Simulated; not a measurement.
Computed with DFT PBE, scalar-relativistic, plane waves, PAW. All cells share a 420 eV cutoff and Γ-centred k meshes spaced at most about 0.3 Å⁻¹ (about 0.25 or finer for metals, 2π included). No spin polarisation.

Each guess is relaxed in cell and atoms at zero pressure, on a coarse mesh first where it starts far from rest and then on a converged one. The steps can't lower the symmetry of the start, but it can rise. Energies are static (0 K, no zero-point motion).

Two unrelaxed guesses for Cd2SeS:

A.

```yaml
crystal:
  lattice:
    - [3.81795, -4.19711, 0.00000]
    - [3.81795, 4.19711, 0.00000]
    - [-0.20278, 0.00000, 3.79301]
  atoms:
    - { symbol: Cd, position: [0.77662, 0.22338, 0.50000] }
    - { symbol: Cd, position: [0.22338, 0.77662, 0.50000] }
    - { symbol: Se, position: [0.50000, 0.50000, 0.50000] }
    - { symbol: S, position: [0.50000, 0.50000, 0.00000] }
```

B.

```yaml
crystal:
  lattice:
    - [4.82540, 0.00000, 0.00000]
    - [0.00000, 4.82540, 0.00000]
    - [0.00000, 0.00000, 4.63155]
  atoms:
    - { symbol: Cd, position: [0.50000, 0.00000, 0.00000] }
    - { symbol: Cd, position: [0.00000, 0.50000, 0.00000] }
    - { symbol: Se, position: [0.00000, 0.00000, 0.00000] }
    - { symbol: S, position: [0.50000, 0.50000, 0.50000] }
```

**Question.** Do they relax into the same structure? If not, which is lower?

**Answer.** No. B ends lower, by 72 meV/atom. A: C2/m at 30.4 Å³/atom → C2/m at 25.0 Å³/atom; B: P4/mmm at 27.0 Å³/atom → P4/mmm at 23.7 Å³/atom. Counting S or Se atoms around Cd (for each partner element, those within 1.25 times its shortest distance or 1.15 times the sum of covalent radii, where it is the nearest in units of that sum or under 1.3; a plus sign parts groups by distance over the sum of covalent radii), the end of A has Cd 3+2 and the end of B has Cd 2+4. End of A. Conventional cell: a = 5.664 Å, b = 9.003 Å, c = 4.254 Å, β = 112.8°. Cd has 2 S at 2.72 Å, 1 Se at 2.81 Å, 2 Cd at 3.05 Å, 2 Se at 3.30 Å and 1 Cd at 3.38 Å; Se has 2 S at 2.81 Å, 2 Cd at 2.81 Å and 4 Cd at 3.30 Å; S has 4 Cd at 2.72 Å and 2 Se at 2.81 Å. End of B. Conventional cell: a = 5.180 Å, c = 3.527 Å. Cd has 2 Se at 2.59 Å and 4 S at 3.13 Å; around Se lie 4 Cd at 2.59 Å; around S lie 8 Cd at 3.13 Å and 2 S at 3.53 Å.

Ends held by symmetry can be saddle points. Neither end is the lowest form computed: that has Se and S ordered on zinc blende sites, space group P-4m2 (No. 115) and lies 0.52 eV/atom below the better end. Some structure types and database cells were kept out of the candidates from the start, so a known form may be missing.
